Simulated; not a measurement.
# Be2B: the cost of one run

Program: an electronic-structure code. Level of theory: DFT PBE, scalar-relativistic, plane waves, PAW, unless a step names another level. These are calculated values, not measurements.

2 further runs of the same task are left out: 2 set aside as unsound or not needed.

## 1. Starting point

It takes space group Fm-3m (No. 225, cubic). Conventional cell: a = 4.569 Å, b = 4.569 Å, c = 4.569 Å, α = 90.00°, β = 90.00°, γ = 90.00°. Be (site symmetry -43m) has 4 B at 1.98 Å as nearest neighbours. Around B (site symmetry m-3m) lie 8 Be at 1.98 Å.

Structure file:

```xyz
3
Lattice="0.0000 2.2846 2.2846 2.2846 0.0000 2.2846 2.2846 2.2846 0.0000" Properties=species:S:1:pos:R:3 pbc="T T T"
Be    1.1423    1.1423    1.1423
Be    3.4270    3.4270    3.4270
B     0.0000    0.0000    0.0000
```

It came out lowest among 22 distinct ends of the trial cells. At a tolerance of 0.05 Å it has space group Fm-3m (No. 225).

## 2. Tight relaxation for the response runs, on the response runs' mesh and smearing

input.yaml reads:

```yaml
crystal:
  lattice:
    - [0.0, 2.2846440363, 2.2846440363]
    - [2.2846440363, 0.0, 2.2846440363]
    - [2.2846440363, 2.2846440363, 0.0]
  atoms:
    - { symbol: Be, position: [0.25, 0.25, 0.25] }
    - { symbol: Be, position: [0.75, 0.75, 0.75] }
    - { symbol: B, position: [0.0, 0.0, 0.0] }
basis:
  ecutwfc: 420
kpoints:
  mp_grid: { grid: [16, 16, 16] }
hamiltonian:
  xc: pbe
scf:
  occupations: { method: gaussian, width: 0.1 }
output:
  forces: true
  stress: true
  eigenvalues: true
  write_density: true
  write_potential: true
  elf: true
  volumetric_format: npy
relax:
  adjacent_minimum: "off"
  f_tol: 0.001
  max_steps: 60
  cell: { stress_tol: 0.01 }
```

Command:

```console
$ dft run input.yaml --threads 3 --pin off --max-ram 7680MiB --backend cpu --events-out ev --progress --plain --runs-dir out
```

Q: Estimate wall time and peak memory on 3 threads of Arm Neoverse N1, shared host.

About 5.4 s, with a peak of 0.38 GiB.
